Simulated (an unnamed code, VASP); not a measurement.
**Two plane-wave programs on Ni**

```xyz
3
Lattice="4.1256 0.0000 0.0000 -2.0628 3.5729 0.0000 0.0000 0.0000 2.4831" Properties=species:S:1:pos:R:3 pbc="T T T"
Ni   -2.0628    3.5729    0.0000
Ni    0.0000    2.3819    1.2415
Ni    2.0628    1.1910    1.2415
```

Alike in both runs: task single point; functional revPBE; k mesh 12 × 12 × 17; occupations fermi-dirac, width 0.1 eV; no spin polarisation.

|  | VASP | unnamed code |
| --- | --- | --- |
| version | VASP 6.6.1 | unnamed code |
| potentials or method | VASP PAW PBE potentials, release 64 (Ni) | plane waves (420 eV) with PAW, scalar-relativistic |
| plane-wave cutoff (eV) | 520 | 420 |
| valence electrons in the cell | 30 | 54 |

```csv
,VASP,unnamed code,unnamed code less VASP
pressure (GPa),-11.0,-11.4,-0.40
largest component of the traceless stress (GPa),0.19,0.26,+0.069
```

The functional is the same, so the differences come from potentials, cutoffs and numerics. The two sets of potentials don't hold the same shells in valence.

Caveats: the PAW data sets were made with another functional, which shifts forces and pressure a little (VASP); the run has no spin polarisation. Spin polarisation is off, so any magnetic state and its effect on volume and gap are missing.
